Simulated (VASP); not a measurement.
# Zn (an interface model) in VASP: notebook, part 2 of 3

VASP 6.6.1. The steps go on from the part before.

## Step 3: Single point, PBE

This run uses another cell than the first one, of 15.30 Å³/atom, 0.995 times its volume.

File INCAR:

```
PREC     = Accurate       # precision mode
ENCUT    = 520            # plane-wave cutoff, eV
EDIFF    = 1E-6           # SCF threshold, eV
ISMEAR   = 1              # smearing method
SIGMA    = 0.1            # smearing width, eV
LREAL    = False          # projectors in reciprocal space
LASPH    = True           # aspherical terms in the spheres
NELM     = 60             # most SCF steps
ALGO     = Normal         # electronic algorithm
ISIF     = 2              # what is computed and relaxed
LWAVE    = False          # write WAVECAR
LCHARG   = False          # write CHGCAR
GGA      = PE             # functional
NBANDS   = 84             # bands
KPAR     = 4
```

File KPOINTS:

```
Automatic mesh
0
Gamma
  20 20 3
```

File POSCAR:

```
Zn                                      
1.0
    2.6859310000      0.0000000000      0.0000000000
   -1.3429655000      2.3260845200      0.0000000000
    0.0000000000      0.0000000000     29.3901149512
  Zn            
    12
Direct
     0.0000000000000000    0.0000000000000000    0.0004561278207129
     0.3333330000000032    0.6666669999999968    0.0838548812659308
     1.0000000000000000    0.0000000000000000    0.1661451187340692
     0.3333330000000032    0.6666669999999968    0.2495438721792871
     0.6666669999999968    0.3333330000000032    0.3337894578207150
     0.0000000000000000    1.0000000000000000    0.4171882212659265
     0.6666669999999968    0.3333330000000032    0.4994784487340714
     0.0000000000000000    0.0000000000000000    0.5828772021792892
     0.3333330000000032    0.6666669999999968    0.6671227978207108
     0.6666669999999968    0.3333330000000032    0.7505215512659288
     0.3333330000000032    0.6666669999999968    0.8328117787340733
     0.6666669999999968    0.3333330000000032    0.9162105421792850
```

Potentials or basis: VASP PAW PBE potentials, release 64 (Zn).

On the command line:

```console
> cat potpaw_PBE.64/Zn/POTCAR > POTCAR
> mpirun -np 4 vasp_std > vasp.out
```

Wall time 6.9 min (4 MPI ranks of Intel Xeon 6975P-C (Granite Rapids), shared host); peak memory 1.1 GiB.

Results (log left out):

```
Free energy            : -13.1550 eV
Pressure               : -0.3 GPa
Largest force          : 0.009 eV/Å
Band gap on the k mesh : none (metal or under the smearing width)
```

Forces on the atoms (eV/Å):
```
Zn   0.000  0.000  0.001
Zn   0.000  0.000 -0.009
Zn   0.000  0.000  0.009
Zn   0.000  0.000 -0.001
Zn   0.000  0.000  0.001
Zn   0.000  0.000 -0.009
Zn   0.000  0.000  0.009
Zn   0.000  0.000 -0.001
Zn   0.000  0.000  0.001
Zn   0.000  0.000 -0.009
Zn   0.000  0.000  0.009
Zn   0.000  0.000 -0.001
```

Stress tensor (GPa, compression positive):
```
-0.45  0.00  0.00
 0.00 -0.45  0.00
 0.00  0.00 -0.08
```

Levels at points of the mesh, in eV from the Fermi level:
| k point | band 70 | band 71 | band 72 | band 73 | band 74 | band 75 |
| --- | --- | --- | --- | --- | --- | --- |
| (0.00, 0.00, 0.00) | -5.15 | -5.15 | -3.48 | -2.79 | -0.74 | -0.74 |
| (0.50, 0.00, 0.00) | -1.77 | -1.44 | -1.44 | -0.37 | -0.37 | 0.27 |

## Step 4: Single point, PBE

This run uses another cell than the first one, of 15.30 Å³/atom, 0.995 times its volume.

INCAR is that of step 3.

File KPOINTS:

```
Automatic mesh
0
Gamma
  29 29 4
```

POSCAR is that of step 3.

On the command line:

```console
> cat potpaw_PBE.64/Zn/POTCAR > POTCAR
> mpirun -np 4 vasp_std > vasp.out
```

It took 16 min on 4 MPI ranks of Intel Xeon 6975P-C (Granite Rapids), shared host; peak memory 2.6 GiB.

It converged, with:

```
Free energy            : -13.1573 eV
Pressure               : -0.3 GPa
Largest force          : 0.008 eV/Å
Band gap on the k mesh : none (metal or under the smearing width)
```

Forces on the atoms (eV/Å):
```
Zn   0.000  0.000  0.002
Zn   0.000  0.000 -0.008
Zn   0.000  0.000  0.008
Zn   0.000  0.000 -0.002
Zn   0.000  0.000  0.002
Zn   0.000  0.000 -0.008
Zn   0.000  0.000  0.008
Zn   0.000  0.000 -0.002
Zn   0.000  0.000  0.002
Zn   0.000  0.000 -0.008
Zn   0.000  0.000  0.008
Zn   0.000  0.000 -0.002
```

Stress tensor (GPa, compression positive):
```
-0.44  0.00  0.00
 0.00 -0.44  0.00
 0.00  0.00 -0.03
```

Levels at points of the mesh, in eV from the Fermi level:
| k point | band 70 | band 71 | band 72 | band 73 | band 74 | band 75 |
| --- | --- | --- | --- | --- | --- | --- |
| (0.00, 0.00, 0.00) | -5.16 | -5.16 | -3.48 | -2.80 | -0.75 | -0.75 |
| (0.00, 0.00, 0.50) | -5.95 | -4.24 | -4.24 | -1.95 | -1.95 | 0.51 |

## Step 5: Single point, PBE

This run uses another cell than the first one, of 15.30 Å³/atom, 0.995 times its volume.

INCAR is that of step 4.

File KPOINTS:

```
Automatic mesh
0
Gamma
  6 6 1
```

POSCAR is that of step 4.

Potentials or basis: VASP PAW PBE potentials, release 64 (Zn).

On the command line:

```console
> cat potpaw_PBE.64/Zn/POTCAR > POTCAR
> mpirun -np 4 vasp_std > vasp.out
```

OUTCAR:

```text
PREC = Accurate
   ENCUT = 520
   EDIFF = 1E-6
   ISMEAR = 1
   LREAL = False
   LASPH = True
   NELM = 60
   ISIF = 2
   GGA = PE

 ion  position               nearest neighbor table
   1  0.000  0.000  0.000-   2 2.90   2 2.90   2 2.90  12 2.92  12 2.92  12 2.92
   2  0.333  0.667  0.084-   3 2.87   3 2.87   3 2.87   1 2.90   1 2.90   1 2.90
   3  0.000  0.000  0.166-   2 2.87   2 2.87   2 2.87   4 2.90   4 2.90   4 2.90
   4  0.333  0.667  0.250-   3 2.90   3 2.90   3 2.90   5 2.92   5 2.92   5 2.92
   5  0.667  0.333  0.334-   6 2.90   6 2.90   6 2.90   4 2.92   4 2.92   4 2.92
   6  0.000  0.000  0.417-   7 2.87   7 2.87   7 2.87   5 2.90   5 2.90   5 2.90
   7  0.667  0.333  0.499-   6 2.87   6 2.87   6 2.87   8 2.90   8 2.90   8 2.90
   8  0.000  0.000  0.583-   7 2.90   7 2.90   7 2.90   9 2.92   9 2.92   9 2.92
   9  0.333  0.667  0.667-  10 2.90  10 2.90  10 2.90   8 2.92   8 2.92   8 2.92
  10  0.667  0.333  0.751-  11 2.87  11 2.87  11 2.87   9 2.90   9 2.90   9 2.90
  11  0.333  0.667  0.833-  10 2.87  10 2.87  10 2.87  12 2.90  12 2.90  12 2.90
  12  0.667  0.333  0.916-  11 2.90  11 2.90  11 2.90   1 2.92   1 2.92   1 2.92

  LATTYP: Found a hexagonal cell.
 ALAT       =     2.6859310000
 C/A-ratio  =    10.9422449613

  Lattice vectors:

 A1 = (   2.6859310000,   0.0000000000,   0.0000000000)
 A2 = (  -1.3429655000,   2.3260845200,   0.0000000000)
 A3 = (   0.0000000000,   0.0000000000,  29.3901149512)

Analysis of symmetry for initial positions (statically):
=====================================================================
 Subroutine PRICEL returns following result:

  LATTYP: Found a trigonal (rhomboedric) cell.
 ALAT       =     9.9186778800
 COS(alpha) =     0.9633349600

  Lattice vectors:

 A1 = (  -0.0000013430,   1.5507237887,  -9.7967048858)
 A2 = (   1.3429641570,  -0.7753607313,  -9.7967048858)
 A3 = (  -1.3429628141,  -0.7753630574,  -9.7967051797)

   3 primitive cells build up your supercell.

 Routine SETGRP: Setting up the symmetry group for a
 hexagonal supercell.

 Subroutine GETGRP returns: Found 12 space group operations
 (whereof  6 operations were pure point group operations)
 out of a pool of 24 trial point group operations.

The static configuration has the point symmetry C_3v.
 The point group associated with its full space group is D_3d.

Analysis of symmetry for dynamics (positions and initial velocities):
=====================================================================
 Subroutine PRICEL returns following result:

  LATTYP: Found a trigonal (rhomboedric) cell.
 ALAT       =     9.9186778800
 COS(alpha) =     0.9633349600

  Lattice vectors:

 A1 = (  -0.0000013430,   1.5507237887,  -9.7967048858)
 A2 = (   1.3429641570,  -0.7753607313,  -9.7967048858)
 A3 = (  -1.3429628141,  -0.7753630574,  -9.7967051797)

   3 primitive cells build up your supercell.

 Routine SETGRP: Setting up the symmetry group for a
 hexagonal supercell.

 Subroutine GETGRP returns: Found 12 space group operations
 (whereof  6 operations were pure point group operations)
 out of a pool of 24 trial point group operations.

The dynamic configuration has the point symmetry C_3v.
[... 69 lines left out ...]
   number of dos      NEDOS =    301   number of ions     NIONS =     12
   total plane-waves  NPLWV =  89600
   dimension x,y,z NGX =    20 NGY =   20 NGZ =  224
   dimension x,y,z NGXF=    40 NGYF=   40 NGZF=  448
   ions per type =              12
   NGX,Y,Z   is equivalent  to a cutoff of  12.38, 12.38, 12.67 a.u.
   NGXF,Y,Z  is equivalent  to a cutoff of  24.76, 24.76, 25.34 a.u.
 SYSTEM =  unknown system
   PREC   = accura    normal or accurate (medium, high low for compatibility)
   ISTART =      0    job   : 0-new  1-cont  2-samecut
   ICHARG =      2    charge: 1-file 2-atom 10-const
   ISPIN  =      1    spin polarized calculation?
   LNONCOLLINEAR =      F non collinear calculations
   LSORBIT =      F    spin-orbit coupling
   LASPH  =      T    aspherical Exc in radial PAW
   ENCUT  =  520.0 eV  38.22 Ry    6.18 a.u.   4.99  4.99 54.65*2*pi/ulx,y,z
   NELM   =     60;   NELMIN=  2; NELMDL= -5     # of ELM steps
   EDIFF  = 0.1E-05   stopping-criterion for ELM
   LREAL  =      F    real-space projection
   EDIFFG = 0.1E-04   stopping-criterion for IOM
   NSW    =      0    number of steps for IOM
   IBRION =     -1    ionic relax: 0-MD 1-quasi-New 2-CG
   NFREE  =      0    steps in history (QN), initial steepest desc. (CG)
   ISIF   =      2    stress and relaxation
   ISYM   =      2    0-nonsym 1-usesym 2-fastsym
   POTIM  = 0.5000    time-step for ionic-motion
   TEBEG  =    0.0;   TEEND  =   0.0 temperature during run
   PSTRESS=    0.0 pullay stress
   NELECT =     144.0000    total number of electrons
   NUPDOWN=      -1.0000    fix difference up-down
   EMIN   =  10.00;   EMAX   =-10.00  energy-range for DOS
   EFERMI =   0.00;   METHOD = LEGACY
   ISMEAR =     1;   SIGMA  =   0.10  broadening in eV -4-tet -1-fermi 0-gaus
   EFERMI_NEDOS =   21; number of points for ismear=-14 and -15
   IALGO  =     38    algorithm
   IMIX   =      4    mixing-type and parameters
     AMIX     =   0.40;   BMIX     =  1.00
     AMIX_MAG =   1.60;   BMIX_MAG =  1.00
  volume/ion in A,a.u.               =      15.30       103.26
  Fermi-wavevector in a.u.,A,eV,Ry     =   1.509692  2.852905 31.010004  2.279171
  Thomas-Fermi vector in A             =   2.619981
   LORBIT       =      0    0 simple, 1 ext, 2 COOP (PROOUT), +10 PAW based schemes
   GGA     = PE    functional components
   LHFCALC =     F    Hartree Fock is set to
   AEXX    =    0.0000 exact exchange contribution
   IVDW    =     0    specifies the selected vdW correction
   LEPSILON=     F    determine dielectric tensor
   LRPA    =     F    only Hartree local field effects (RPA)
 non-spin polarized calculation
 Methfessel and Paxton  Order N= 1 SIGMA  =   0.10
  energy-cutoff  :      520.00
  volume of cell :      183.62
 maximum number of plane-waves:      5007
 NGX is ok and might be reduce to    20
   NGX =  9   NGY =  9   NGZ =109

 number of electron     144.0000007 magnetization

 Free energy of the ion-electron system (eV)
  ---------------------------------------------------
  ext. energy  EPLUGINS =         0.00000000
  ---------------------------------------------------
  free energy    TOTEN  =       -12.66965965 eV

  energy without entropy =      -12.66175731  energy(sigma->0) =      -12.66702554

 E-fermi :   3.1308     XC(G=0): -11.5209

 val. band max:        3.1291611200   @ k =   0.3333   0.3333   0.0000
 cond. band min:       3.1343266150   @ k =   0.3333   0.1667   0.0000
 fundamental gap:      0.0051654950
 Fermi energy:         3.1308044542

 k-point     1 :       0.0000    0.0000    0.0000
  band No.  band energies     occupation
      1      -7.2795      2.00000
      2      -7.1099      2.00000
      3      -7.1098      2.00000
      4      -6.6126      2.00000
      5      -6.6126      2.00000
      6      -5.9706      2.00000
[... 598 lines left out ...]
     83       5.8524      0.00000
     84       5.8527      0.00000

------------------------ aborting loop because EDIFF is reached ----------------------------------------

  FORCE on cell =-STRESS in cart. coord.  units (eV):
  Direction    XX          YY          ZZ          XY          YZ          ZX
  --------------------------------------------------------------------------------------
  -------------------------------------------------------------------------------------
  Total       -4.3364320     -4.3364322      9.9165450      0.0000000      0.0000000     -0.0000000
  in kB      -37.8374186    -37.8374199     86.5265406      0.0000000      0.0000000     -0.0000000
  external PRESSURE =       3.6172340 kB  Pullay stress =       0.0000000 kB

 VOLUME and BASIS-vectors are now :
 -----------------------------------------------------------------------------
  energy-cutoff  :      520.00
  volume of cell :      183.62
      direct lattice vectors                 reciprocal lattice vectors
     2.685931000  0.000000000  0.000000000     0.372310383  0.214953496  0.000000000
    -1.342965500  2.326084520  0.000000000     0.000000000  0.429906992  0.000000000
     0.000000000  0.000000000 29.390114951     0.000000000  0.000000000  0.034025046

 POSITION                                       TOTAL-FORCE (eV/Angst)
 -----------------------------------------------------------------------------------
      0.00000      0.00000      0.01341         0.000000     -0.000000      0.010387
     -0.00000      1.55072      2.46450        -0.000000     -0.000000     -0.014357
      0.00000      0.00000      4.88302         0.000000     -0.000000      0.014357
     -0.00000      1.55072      7.33412        -0.000000      0.000000     -0.010387
      1.34297      0.77536      9.81011         0.000000     -0.000000      0.010387
      0.00000      0.00000     12.26121        -0.000000      0.000000     -0.014357
      1.34297      0.77536     14.67973         0.000000      0.000000      0.014357
      0.00000      0.00000     17.13083        -0.000000      0.000000     -0.010387
     -0.00000      1.55072     19.60682         0.000000     -0.000000      0.010387
      1.34297      0.77536     22.05791        -0.000000     -0.000000     -0.014357
     -0.00000      1.55072     24.47643         0.000000     -0.000000      0.014357
      1.34297      0.77536     26.92753        -0.000000      0.000000     -0.010387
 -----------------------------------------------------------------------------------
    total drift:                                0.000000      0.000001      0.000020

  FREE ENERGIE OF THE ION-ELECTRON SYSTEM (eV)
  ---------------------------------------------------
  free  energy   TOTEN  =       -12.6696596473 eV

  energy  without entropy=      -12.6617573144  energy(sigma->0) =      -12.66702554
```

It took 33 s on 4 MPI ranks of Intel Xeon 6975P-C (Granite Rapids), shared host; peak memory 0.3 GiB.

Results:

```
Free energy            : -12.6697 eV
Pressure               : 0.4 GPa
Largest force          : 0.014 eV/Å
Band gap on the k mesh : none (metal or under the smearing width)
```

Forces on the atoms (eV/Å):
```
Zn   0.000  0.000  0.010
Zn   0.000  0.000 -0.014
Zn   0.000  0.000  0.014
Zn   0.000  0.000 -0.010
Zn   0.000  0.000  0.010
Zn   0.000  0.000 -0.014
Zn   0.000  0.000  0.014
Zn   0.000  0.000 -0.010
Zn   0.000  0.000  0.010
Zn   0.000  0.000 -0.014
Zn   0.000  0.000  0.014
Zn   0.000  0.000 -0.010
```

Stress tensor (GPa, compression positive):
```
-3.78  0.00  0.00
 0.00 -3.78  0.00
 0.00  0.00  8.65
```

Levels at points of the mesh, in eV from the Fermi level:
| k point | band 70 | band 71 | band 72 | band 73 | band 74 | band 75 | band 76 | band 77 |
| --- | --- | --- | --- | --- | --- | --- | --- | --- |
| (0.00, 0.00, 0.00) | -5.25 | -5.25 | -3.57 | -2.90 | -0.85 | -0.85 | 1.84 | 1.84 |
| (0.50, 0.00, 0.00) | -1.87 | -1.54 | -1.54 | -0.47 | -0.47 | 0.17 | 0.75 | 0.76 |

Caveat: the k mesh is coarse (spacing up to 0.45 Å⁻¹), so the values aren't converged.

(Part 2 of 3 ends here.)
